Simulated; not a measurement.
Two states of NiO

```
CELL_PARAMETERS angstrom
4.24076 2.12038 2.12038
2.12038 4.24076 2.12038
2.12038 2.12038 4.24076
ATOMIC_POSITIONS crystal
Ni 0.00000 0.00000 0.00000
Ni 0.50000 0.50000 0.50000
O 0.25000 0.25000 0.25000
O 0.75000 0.75000 0.75000
```

Single point with r2SCAN. Cutoff 500 eV, PAW datasets, 7×7×7 Γ-centred k mesh, fermi-dirac filling (width 0.0447 eV).

State A: Ni1 up, Ni2 down (collinear spin). State B: Ni1 up, Ni2 up (collinear spin).

**Question.** Compare the two self-consistent states.

**Answer.** State A is lower by 74.2 meV an atom at zero smearing.

```csv
state,free energy (meV/atom),largest moment in a small sphere (μB),net moment (μB/cell),gap on mesh (eV),pressure (GPa),largest force (eV/Å)
A,0.0,1.59,0.00,2.47,-10.7,0.00
B,74.2,1.68,4.00,0.94,-7.3,0.00
```

Origin: a known structure type with other elements, at an estimated volume, so it need not be a known compound. Caveats: atoms or cell far from equilibrium; gaps of Fe, Co and Ni magnets come out low on these datasets; an odd or shifted mesh can miss the band edges, so this level's true gap may be smaller.

Of two timed runs behind this (inputs of 4 atoms), the shorter took 59 s of wall time and the longer 63 s, on one thread (processor not recorded). The program was a development build.
